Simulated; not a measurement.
## ThPt2Si2 in the ThCr2Si2-type structure

**The experiment.** The Crystallography Open Database holds a cell as deposited of tetragonal ThPt2Si2 (space group I4/mmm), temperature not stated (1985): a, c = 4.255, 9.784 Å, 17.72 Å³/atom.

Level of theory: DFT, PBE, scalar-relativistic, no spin polarisation; plane waves to 420 eV with PAW datasets, 10×10×10 k-mesh, Gaussian smearing of 0.05 eV. The datasets are the program's generated set soft_2.

```yaml
crystal:
  lattice:
    - [-2.13459, 2.13459, 4.98002]
    - [2.13459, -2.13459, 4.98002]
    - [2.13459, 2.13459, -4.98002]
  atoms:
    - { symbol: Th, position: [0.00000, 0.00000, 0.00000] }
    - { symbol: Pt, position: [0.75000, 0.25000, 0.50000] }
    - { symbol: Pt, position: [0.25000, 0.75000, 0.50000] }
    - { symbol: Si, position: [0.38053, 0.38053, 0.00000] }
    - { symbol: Si, position: [0.61947, 0.61947, 0.00000] }
```

The start was a prototype's sites filled with these elements; the Crystallography Open Database holds the compound in this structure.

The geometry was relaxed with PBE and stays fixed; the gap of the first row includes a band path, the others are on their meshes. A negative pressure means that the level wants a smaller cell.

```json
{"level": "PBE", "k-mesh": "10×10×10", "gap (eV)": "metal", "P (GPa)": "0.0", "f electrons (Löwdin)": "0.56", "rough cost (core-min)": "–"}
```

**Question.** And under r²SCAN (10×10×10, 500 eV): gap, pressure?

**Answer.** Gap zero (metallic), pressure -2.1 GPa; cost about 70 core-seconds.

**Question.** What do the gap and the pressure become under PBE with spin–orbit coupling (10×10×10)?

**Answer.** Gap zero (metallic), pressure -0.4 GPa; cost roughly 5 core-minutes.

**Question.** What do the gap and the pressure become under LDA (10×10×10)?

**Answer.** Gap zero (metallic), pressure -8.1 GPa; cost roughly 26 core-seconds.

**Question.** And under PBEsol (10×10×10): gap, pressure?

**Answer.** Gap zero (metallic), pressure -5.2 GPa; cost roughly 26 core-seconds.

**Why the levels differ.**

To first order a pressure P at this geometry moves the equilibrium volume by ΔV/V ≈ P/B0, with B0 = 159 GPa from PBE's equation of state: r²SCAN −2.08/158.5 = −1.3 %, about 17.9 Å³/atom; PBEsol −5.23/158.5 = −3.3 %, about 17.6 Å³/atom; LDA −8.14/158.5 = −5.1 %, about 17.2 Å³/atom (from 18.15). These are estimates, not relaxations.

The database's cell has 17.72 Å³/atom; among these estimates PBEsol comes closest, with r²SCAN about as close.

The pressures rise from LDA over PBEsol to PBE. The gradient terms favour an uneven density and so weaken the binding; PBEsol's are smaller than PBE's, and LDA has none.

**Comparison.** The computed cell (4.269, 9.960 Å, 18.15 Å³/atom) differs from the database's by +2.5 % in volume, about +0.8 % in length. The axes miss by +0.3 %, +1.8 %. PBE usually overestimates volumes by a few per cent. Spin–orbit coupling, left out, also moves the volume of such heavy elements' compounds.

Pressures are a third of the stress tensor's trace; costs are rough, on shared cores (Arm Neoverse V1).
